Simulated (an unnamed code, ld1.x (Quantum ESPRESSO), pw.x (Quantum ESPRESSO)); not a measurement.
From atom to crystal: RRKJ potential for tin (Sn)

- Element: Sn (Z = 50)
- Generator: ld1.x (Quantum ESPRESSO) 7.5
- Type: norm-conserving RRKJ (Kleinman–Bylander form)
- Functional: PBE
- Relativity: scalar-relativistic
- Frozen core: [Kr]
- Valence charge: 14
- Reference configuration: 4d10 5s1.75 5p2.25
- Partial waves: 5s (bound): rc 2.05 bohr; 4d (bound): rc 1.35 bohr; 5p (bound): rc 2.40 bohr
- Local potential: the p channel
- Core correction: none
- rho0: 0.001

Atomic tests: cutoffs needed: 80 Ry and 90 Ry (the cutoffs (Ry, on a coarse ladder) from which the occupation-weighted sum of valence levels, in a spherical-Bessel basis at the reference potential, stays within 10 and 1 mRy of its value at 400 Ry); ghost test: no extra level below or beside the all-electron valence levels (s, d, p, f tested) (spherical-Bessel basis up to 400 Ry, 20 bohr box); largest excitation error: +33 meV (all-electron minus pseudo) for 4d10 5s1 5p0, out of 7 test configurations.

Crystal test: bcc Sn in pw.x 7.5, no spin, 12³ k-points, Fermi–Dirac smearing 0.01 Ry, cutoffs 110/440 Ry. The reference is all-electron LAPW (unnamed code) with the same functional, mesh and smearing; V0 and B0 come from Birch–Murnaghan fits to the pressures at five volumes. Errors are pseudo minus all-electron; Δ is the rms difference of the E(V) curves that follow from these fits, minima aligned, over ±6 % about the mean V0. Mesh and smearing are coarse, so the numbers serve the comparison and aren't converged zero-temperature values; the lattice is a test structure that the element need not adopt.

All-electron: a0 = 3.809 Å (V0 = 27.63 Å³/atom), B0 = 46.7 GPa.

How far does the potential miss the all-electron equation of state?

mean pressure error (GPa): +2.19; a0 (Å): 3.865; a0 error (%): +1.47; B0 error (%): -2.5; Δ (meV/atom): 12.5. This is a poor potential for the solid.

```csv
V (Å³/atom),P all-electron (GPa),P pseudo (GPa)
26.399,2.38,5.06
27.093,0.96,3.37
27.788,-0.26,1.91
28.483,-1.32,0.63
29.177,-2.23,-0.47
```

At the middle volume, how do free energy and pressure move when the wave cutoff is lowered (ecutrho kept at four times it)?

| cutoff (Ry) | shift of F (meV/atom) | shift of P (GPa) |
| --- | --- | --- |
| 50 | +14274.9 | -356.73 |
| 66 | +1362.5 | -57.95 |
| 88 | +9.1 | -0.92 |

Input at the middle volume:

```
&control
  calculation='scf', prefix='x', pseudo_dir='./', outdir='./tmp', tstress=.true., disk_io='low'
/
&system
  ibrav=0, nat=1, ntyp=1, ecutwfc=110, ecutrho=440, nbnd=15,
  occupations='smearing', smearing='fd', degauss=0.01
/
&electrons
  conv_thr=1e-09, mixing_beta=0.4, electron_maxstep=70
/
ATOMIC_SPECIES
Sn 1.0 Sn.UPF
CELL_PARAMETERS angstrom
  -1.90809107 1.90809107 1.90809107
  1.90809107 -1.90809107 1.90809107
  1.90809107 1.90809107 -1.90809107
ATOMIC_POSITIONS crystal
Sn 0.0000 0.0000 0.0000
K_POINTS automatic
12 12 12 0 0 0
```

```bash
pw.x < Sn.scf.in > Sn.scf.out
```

Lines of the output:

```
Message from routine setup:
     using ibrav=0 with symmetry is DISCOURAGED, use correct ibrav instead
     lattice parameter (alat)  =       6.2454  a.u.
     unit-cell volume          =     187.5227 (a.u.)^3
     number of electrons       =        14.00
     number of Kohn-Sham states=           15
     kinetic-energy cutoff     =     110.0000  Ry
     charge density cutoff     =     440.0000  Ry
     scf convergence threshold =      1.0E-09
     Exchange-correlation= PBE
     number of k points=    72  Fermi-Dirac smearing, width (Ry)=  0.0100
     iteration #  1     ecut=   110.00 Ry     beta= 0.40
     total energy              =    -135.57771304 Ry
     estimated scf accuracy    <       0.00105253 Ry
     iteration #  2     ecut=   110.00 Ry     beta= 0.40
     total energy              =    -135.57774610 Ry
     estimated scf accuracy    <       0.00019184 Ry
     iteration #  3     ecut=   110.00 Ry     beta= 0.40
     total energy              =    -135.57777768 Ry
     estimated scf accuracy    <       0.00001281 Ry
     iteration #  4     ecut=   110.00 Ry     beta= 0.40
     total energy              =    -135.57777838 Ry
     estimated scf accuracy    <       0.00000008 Ry
     iteration #  5     ecut=   110.00 Ry     beta= 0.40
     total energy              =    -135.57777838 Ry
     estimated scf accuracy    <          8.4E-09 Ry
     iteration #  6     ecut=   110.00 Ry     beta= 0.40
     the Fermi energy is    10.8038 ev
!    total energy              =    -135.57777838 Ry
     estimated scf accuracy    <          1.8E-10 Ry
     smearing contrib. (-TS)   =      -0.00267129 Ry
     The total energy is F=E-TS. E is the sum of the following terms:
     one-electron contribution =     -55.63328764 Ry
     hartree contribution      =      35.54019289 Ry
     xc contribution           =     -16.57250807 Ry
     ewald contribution        =     -98.90950428 Ry
     convergence has been achieved in   6 iterations
          total   stress  (Ry/bohr**3)                   (kbar)     P=       19.05
```

The run at the middle volume (72 k-points, 6 iterations) took about 46 s on one core of a shared host (Neoverse-V1, 32 threads, 247 GiB, load 14).
